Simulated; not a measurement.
CoP: the effect of fixed moment

The system is CoP.

```
CELL_PARAMETERS angstrom
0.00000 2.31079 2.31079
2.31079 0.00000 2.31079
2.31079 2.31079 0.00000
ATOMIC_POSITIONS crystal
Co 0.50000 0.50000 0.50000
P 0.00000 0.00000 0.00000
```

The cell was built by a generator and needn't be a form met in nature.

Alike in all runs:

```yaml
Program: an electronic-structure code
Task: single point
Functional: PBE
Potentials_or_basis: built-in PAW
Cutoff: "420 eV (not typed: the program's choice for these potentials)"
k_mesh: 8 × 8 × 8
Occupations: fermi-dirac, width 0.05 eV
```

Task: One run gave: energy over the lowest run 242.3 meV/atom; pressure 11.4 GPa. Which fixed moment did it use?
A. 2.5
B. 4
C. 1.5
D. 2
E. 0

Result: D.

```tsv
fixed moment	spin	starting moments	energy over the lowest run (meV/atom)	pressure (GPa)
0	collinear spin, program default start	-	0.0	0.0
0.5	collinear spin, ferromagnetic start	[0.5, 0.0] μB	17.1	0.9
1	collinear spin, ferromagnetic start	[1.0, 0.0] μB	49.0	3.3
1.5	collinear spin, ferromagnetic start	[1.5, 0.0] μB	119.2	6.6
2	collinear spin, ferromagnetic start	[2.0, 0.0] μB	242.3	11.4
2.5	collinear spin, ferromagnetic start	[2.5, 0.0] μB	436.8	17.4
3	collinear spin, ferromagnetic start	[3.0, 0.0] μB	719.3	24.2
4	collinear spin, ferromagnetic start	[4.0, 0.0] μB	1574.8	42.3
```

Caveats: the total moment is fixed, so each spin has its own Fermi level; the thresholds are loose for stress; a cell with one magnetic atom can't hold antiferromagnetic order, which such compounds often take (some runs); the pressure on the cell as given is tens of GPa (some runs).

Run times: 8 timed runs behind this (PBE single point; inputs of 2 atoms) took 0.97 to 1.5 s of wall time each (median 1.2 s), on 2 threads of Arm Neoverse V1. Launch command: `dft run input.yaml --threads 2 --pin off --max-ram 5632MiB --backend cpu --events-out ev --progress --plain --runs-dir out`. The hosts were shared with other jobs. The program was a development build.
